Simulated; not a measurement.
Crystal: CuO.

```
Cu O
1.0
     3.17953    0.00000    0.00000
    -1.58977    2.75356    0.00000
     0.00000    0.00000    4.43149
Cu O
2 2
Direct
  0.00000 0.00000 0.00000
  0.00000 0.00000 0.50000
  0.33333 0.66667 0.25000
  0.66667 0.33333 0.75000
```

Measurements of this composition are mostly on another form, of space group No. 15.

| Quantity | Value |
| --- | --- |
| Program | unnamed code |
| Task | relaxation of cell and atoms |
| Functional | PBEsol |
| Potentials or basis | built-in PAW |
| Cutoff | 420 eV (not typed: the program's choice for these potentials) |
| k mesh | 10 × 10 × 6 |
| Occupations | fermi-dirac, width 0.05 eV |
| Spin | no spin polarisation |

At the start: volume 9.70 Å³/atom.

Q: Where does the relaxation end?

A: It ends after 12 steps and the volume is 9.23 Å³/atom (-4.9 %); space group P6_3/mmc (No. 194, to 0.05 Å).

Step by step:
| step | energy change (eV) | largest force (eV/Å) | volume (Å³) |
| --- | --- | --- | --- |
| 1 | 0.0000 | 0.0000 | 38.80 |
| 2 | -0.4605 | 0.0000 | 37.69 |
| 3 | -0.6747 | 0.0000 | 36.63 |
| 4 | -0.6857 | 0.0000 | 37.40 |
| 5 | -0.6945 | 0.0000 | 36.81 |
| 6 | -0.6944 | 0.0000 | 36.83 |
| 7 | -0.7200 | 0.0000 | 36.83 |
| 8 | -0.7241 | 0.0000 | 36.88 |
| 9 | -0.7241 | 0.0000 | 36.91 |
| 10 | -0.7249 | 0.0000 | 36.91 |
| 11 | -0.7249 | 0.0000 | 36.91 |
| 12 | -0.7249 | 0.0000 | 36.91 |

Final structure:
```yaml
crystal:
  lattice:
    - [2.91183, 0.00000, 0.00000]
    - [-1.45591, 2.52172, 0.00000]
    - [0.00000, 0.00000, 5.02725]
  atoms:
    - { symbol: Cu, position: [0.00000, 0.00000, 0.00000] }
    - { symbol: Cu, position: [0.00000, 0.00000, 0.50000] }
    - { symbol: O, position: [0.33333, 0.66667, 0.25000] }
    - { symbol: O, position: [0.66667, 0.33333, 0.75000] }
```

Caveat: the plane-wave basis is chosen anew once the cell has moved, so the energies of steps on either side of that aren't comparable; the pressure holds a Pulay correction of +0.9 GPa for the finite cutoff; the run has no spin polarisation; the PAW data sets come from PBE, with cores solved anew for the run's functional, which leaves a small shift of forces and pressure.

The PBEsol cell relaxation behind this (4 atoms in its input) took 24 s of wall time on 2 threads of Arm Neoverse V1, with a peak memory of 0.36 GiB. The command was `dft run input.yaml --threads 2 --pin off --max-ram 5632MiB --backend cpu --events-out ev --progress --plain --runs-dir out`. The host was shared, and the program was a development build.
